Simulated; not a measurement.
Input

```yaml
crystal:
  lattice:
    - [-1.9256721353, 1.585066166, 1.4190849622]
    - [1.585066166, -1.9256721353, 1.4190849622]
    - [3.5983283863, 3.5983283863, -2.0429054188]
  atoms:
    - { symbol: Li, position: [0.9575235877, 0.0424764123, 1.0] }
    - { symbol: Li, position: [0.7924764123, 0.2075235877, 0.5] }
hamiltonian:
  xc: lda
  pseudopotentials:
    kind: paw
    paw:
      Li: "pseudopotentials/Li.paw"
basis:
  ecutwfc: 420
  fft_grid_basis: typed
kpoints:
  mp_grid: { grid: [15, 15, 7], shift: [0, 0, 0] }
magnetization:
  spin_polarized: false
scf:
  occupations: { method: fermi_dirac, width: 0.1 }
  lower_state_search: "off"
output:
  stress: true
```

and its output:

```
Warning: the record states the generating functional pbe (its physics header spells it `PBE`), which answers neither for hamiltonian.xc's functional nor for the lda family's — results may be inconsistent (PPs are generated against a specific XC)
Engine: dft, aarch64-unknown-linux-gnu
Pseudopotentials: kind: paw
Pseudopotential: Li, paw, valence charge 3, recommended cutoff 420 eV (normal) 
Functional definition: SPW92
  exchange = slater_x
  correlation = pw_c
Crystal: 2 atoms, lattice volume = 33.411 Å³
Basis set: ecut = 420 eV, 663 PW (Γ)
Bands: 7, of which v1, the nominal top of the filled ones, is band 3 counted from 1 (2 counted from 0)
Symmetry: 4 space group operations
Space group: C2/c (ITA 15), of the structure as read, at distance tolerance 3.2e-5 Å
k-points: 424 of 1575
Non-local potential: Li, projectors of the file, l = 0: 3, l = 1: 2, l = 2: 1
PAW form: soft (Blöchl's): semilocal exchange-correlation on the pseudo side does not see the compensation charge
PAW one-centre angular grid: Li, 110 points (default); XC on 64 Gauss nodes
Initial density: superposition of atomic densities (neutral atoms: chi_scale 0, normalization atom), corrected by the library's trained network
Initial wavefunctions: pseudopotential atomic-orbital guess
Functional: x = slater, c = lda
SCF iter   1: F=—  HF=-403.276325 eV  |F-HF|=—  |Δ(HF+E_count)|=         —  Δρ=4.93e-3  dr2=2.19e-3  ethr=1.77e-3  ⟨swp⟩=3.2  Hψ=20235  notcnv=0
SCF iter   2: F=—  HF=-403.268815 eV  |F-HF|=—  |Δ(HF+E_count)|=   7.51e-3  Δρ=2.21e-3  dr2=4.55e-4  ethr=3.64e-5  ⟨swp⟩=2.3  Hψ=7714  notcnv=0
SCF iter   3: F=—  HF=-403.267478 eV  |F-HF|=—  |Δ(HF+E_count)|=   1.34e-3  Δρ=1.60e-4  dr2=3.35e-6  ethr=7.59e-6  ⟨swp⟩=2.0  Hψ=4264  notcnv=0
SCF iter   4: F=—  HF=-403.267482 eV  |F-HF|=—  |Δ(HF+E_count)|=   4.82e-6  Δρ=5.70e-6  dr2=7.19e-9  ethr=5.59e-8  ⟨swp⟩=1.8  Hψ=3438  notcnv=0
iter 5 did not close the SCF: its close was put off for the readings that it lacked (scf_convergence_deferred on its scf_iter line)
SCF iter   5: F=-403.267482 eV  HF=-403.267482 eV  |F-HF|=4.38e-12  |Δ(HF+E_count)|=   9.18e-9  Δρ=1.88e-7  dr2=1.04e-11  ethr=1.20e-10  ⟨swp⟩=1.9  Hψ=3491  notcnv=0
SCF iter   6: F=-403.267482 eV  HF=-403.267482 eV  |F-HF|=0.00e0  |Δ(HF+E_count)|=  1.42e-12  Δρ=8.05e-9  dr2=1.71e-14  ethr=1.00e-12  ⟨swp⟩=1.0  Hψ=7306  notcnv=0
SCF 1 converged in 6 iterations: F = -403.267482 eV  dr2 = 1.71e-14
SCF converged after 6 iterations
Free energy (F): -403.267482 eV
Harris-Foulkes:  -403.267482 eV  (|F-HF|=0.00e0)
Internal energy: -403.235317 eV  (E = F + TS)
E sigma→0 (E₀):  -403.251399 eV
Entropy (-TS):   -0.032166 eV (-16.083 meV/atom)
Fermi energy:    1.547112 eV
--- Per-component energies (eV) ---
  E_band       = -174.543866
  E_kinetic    = 43.796147
  E_local      = -251.413694  (includes V_loc(G=0)·N_el)
  E_nonlocal   = -65.987501
  E_hartree    = 74.125304
  E_xc         = -20.350970
  E_vxc        = -26.522115  (∫ρ·V_xc dr)
  E_paw        = -36.986635  (= ΣΔE_a)
  E_vpaw       = -22.667373  (= ΣTr[D̂ρ^β])
  E_aug_tail   = 0.000062  (compensation charges beyond the density's cutoff)
  E_ewald      = -146.418030
  E_smearing   = -0.032166  (= −TS)
  E_closure    = 0.000000  (closes the sum)
  Σ components = -403.267482   (vs F -403.267482, Δ=0.00e0)
--- Stress (GPa, compression-positive) ---
        2.442408       0.138098       0.025323
        0.138098       2.442408       0.025323
        0.025323       0.025323       2.266437
  P = ⅓ Tr σ = 2.3838 GPa (23.838 kbar)
```

Time and hardware: the run behind this (2 atoms in its input) took 2.3 s (wall time) on 2 threads (processor not recorded). The program was a development build.
